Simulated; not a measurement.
Level of theory: DFT PBE, scalar-relativistic, plane waves, PAW. All cells share a 420 eV cutoff and Γ-centred k meshes spaced at most about 0.3 Å⁻¹ (about 0.25 or finer for metals, 2π included). No spin polarisation.

These are static total energies at zero pressure.

Two forms of TiAl₆Ni₅ were relaxed alike.

A.

```cif
data_structure
_symmetry_space_group_name_H-M 'P4/mmm'
_symmetry_Int_Tables_number 123
_cell_length_a 4.0812
_cell_length_b 4.0812
_cell_length_c 9.2516
_cell_angle_alpha 90.000
_cell_angle_beta 90.000
_cell_angle_gamma 90.000
_cell_volume 154.10
loop_
_atom_site_label
_atom_site_type_symbol
_atom_site_symmetry_multiplicity
_atom_site_Wyckoff_symbol
_atom_site_fract_x
_atom_site_fract_y
_atom_site_fract_z
_atom_site_occupancy
Ti1 Ti 1 d 0.50000 0.50000 0.50000 1
Al1 Al 2 f 0.00000 0.50000 0.00000 1
Al2 Al 4 i 0.00000 0.50000 0.31371 1
Ni1 Ni 2 h 0.50000 0.50000 0.16057 1
Ni2 Ni 2 g 0.00000 0.00000 0.15303 1
Ni3 Ni 1 b 0.00000 0.00000 0.50000 1
```

B.

```cif
data_structure
_symmetry_space_group_name_H-M 'P4/mmm'
_symmetry_Int_Tables_number 123
_cell_length_a 2.8912
_cell_length_b 2.8912
_cell_length_c 18.3607
_cell_angle_alpha 90.000
_cell_angle_beta 90.000
_cell_angle_gamma 90.000
_cell_volume 153.48
loop_
_atom_site_label
_atom_site_type_symbol
_atom_site_symmetry_multiplicity
_atom_site_Wyckoff_symbol
_atom_site_fract_x
_atom_site_fract_y
_atom_site_fract_z
_atom_site_occupancy
Ti1 Ti 1 c 0.50000 0.50000 0.00000 1
Al1 Al 2 g 0.00000 0.00000 0.73597 1
Al2 Al 2 g 0.00000 0.00000 0.57869 1
Al3 Al 2 g 0.00000 0.00000 0.10661 1
Ni1 Ni 2 h 0.50000 0.50000 0.65738 1
Ni2 Ni 1 d 0.50000 0.50000 0.50000 1
Ni3 Ni 2 h 0.50000 0.50000 0.18559 1
```

Question: Which is lower in energy, and by how much?

Answer: B is lower, by 55 meV/atom. A has space group P4/mmm (No. 123), 12.8 Å³/atom and no gap on its mesh; B has space group P4/mmm (No. 123), 12.8 Å³/atom and no gap. Counting all near atoms (those within 1.25 times the shortest distance at each site; a plus sign parts nearer from farther groups; a slash parts the counts of unlike sites), A has Ti 14, Al 13/8+6, Ni 8+5/12+2 and B has Ti 12+2, Al 4+9/8+6, Ni 8+5/8+6. In A, Ti is surrounded by 8 Al at 2.67 Å, 4 Ni at 2.89 Å and 2 Ni at 3.14 Å; around Al on a site of symmetry mmm lie 8 Ni at 2.48–2.52 Å and 6 Al at 2.89–2.90 Å; Ni on a site of symmetry 4mm has 8 Al at 2.48–2.52 Å, 5 Ni at 2.89–2.97 Å and 1 Ti at 3.14 Å; 3 more sites not described. In B, around Ti lie 8 Al at 2.83 Å, 4 Ti at 2.89 Å and 2 Ni at 3.41 Å; Al on its first site has 8 Ni at 2.50 Å and 6 Al at 2.89 Å; Ni on a site of symmetry 4mm is surrounded by 8 Al at 2.50 Å and 6 Ni at 2.88–2.89 Å; 4 more sites not described. Both come from invented guesses. Shaken at random and relaxed again, A came back. Shaken at random and relaxed again, B came back. Checks on A: no imaginary mode on a 2×2×1 q mesh. Checks on B: no imaginary mode at Γ (other wave vectors untested).

A magnetic state wasn't ruled out in cells without spin, among them P4/mmm at 12.8 Å³/atom.
